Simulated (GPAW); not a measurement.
The system is CuO.

```
CELL_PARAMETERS angstrom
0.00000 2.32725 2.32725
2.32725 0.00000 2.32725
2.32725 2.32725 0.00000
ATOMIC_POSITIONS crystal
Cu 0.00000 0.00000 0.00000
O 0.25000 0.25000 0.25000
```

Measurements of this composition are mostly on another form, of space group No. 15.

Base run:

| Property | Result |
| --- | --- |
| Program | GPAW 26.7.0 |
| Functional | PBE |
| Potentials or basis | GPAW PAW data sets (gpaw-data 1.2.1) |
| Cutoff | 800 eV |
| Basis | pw |
| k mesh | 10 × 10 × 10 |
| Occupations | fermi-dirac, width 0.05 eV |
| Spin | no spin polarisation |

Its results: pressure -8.5 GPa.

Task: The run is repeated on the same cell with these changes: hubbard terms from none to Cu d U = 5 eV. What comes out?

Result: Pressure -7.9 GPa.

Caveats: with this Cu data set, volumes or pressures lay over 1.5 % or 2 GPa off other programs in two to four cells of ten; an odd number of electrons without spin polarisation forces a metal; a magnetic or distorted state may lie lower; the run has no spin polarisation; U without spin polarisation on a metal has little footing (some runs).

Wall-clock times with 2 atoms in the input: PBE+U band structure, 43 s; PBE band structure, 44 s. They ran on one thread of Arm Neoverse V2. The times give a sense of scale, and aren't a controlled comparison. The hosts were shared with other jobs, which can slow a run.
